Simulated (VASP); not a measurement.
Set up this calculation in VASP 6.6.1, as the native input.

```yaml
Task: single point
Functional: PBE
Potentials_or_basis: VASP PAW PBE potentials, release 64 (W_sv, Cl)
Cutoff: 520 eV
k_mesh: 4 × 4 × 3
Occupations: gaussian, width 0.15 eV
Spin: no spin polarisation
Further_INCAR_settings: PREC = Normal; LREAL = Auto; ALGO = Fast; EDIFF = 1e-05
```

The structure of WCl5 lies in POSCAR:

```
WCl5
1.0
    7.7061270000      0.0000000000      0.0000000000
   -3.8530630000      6.6737020000      0.0000000000
    0.0000000000      0.0000000000      8.4419900000
W Cl
2 10
Direct
    0.3333330000      0.6666670000      0.2500000000
    0.6666670000      0.3333330000      0.7500000000
    0.6689830000      0.8344910000      0.2500000000
    0.1655090000      0.8344910000      0.2500000000
    0.1655090000      0.3310170000      0.2500000000
    0.3333330000      0.6666670000      0.5247550000
    0.3333330000      0.6666670000      0.9752450000
    0.8344910000      0.6689830000      0.7500000000
    0.8344910000      0.1655090000      0.7500000000
    0.3310170000      0.1655090000      0.7500000000
    0.6666670000      0.3333330000      0.4752450000
    0.6666670000      0.3333330000      0.0247550000
```

The cell was built by a generator and needn't be a form met in nature.

The input as run:

INCAR

```
ALGO = Fast
EDIFF = 1E-5
ENCUT = 520
GGA = PE
ISIF = 2
ISMEAR = 0
LASPH = True
LCHARG = False
LREAL = Auto
LWAVE = False
NELM = 80
PREC = Normal
SIGMA = 0.15
```

KPOINTS

```
k-points
0
Gamma
  4 4 3
```

Potentials or basis: VASP PAW PBE potentials, release 64 (W_sv, Cl).

Command:

```bash
$ cat potpaw_PBE.64/W_sv/POTCAR potpaw_PBE.64/Cl/POTCAR > POTCAR
$ mpirun -np 1 vasp_std > vasp.out
```

It gave:

* Pressure: 0.0 GPa
* Largest force: 0.005 eV/Å
* Band gap on the k mesh: none (metal or under the smearing width)

It took 54 s on 1 thread of Intel(R) Xeon(R) 6975P-C (Granite Rapids), on a shared host, peak memory 0.39 GiB.
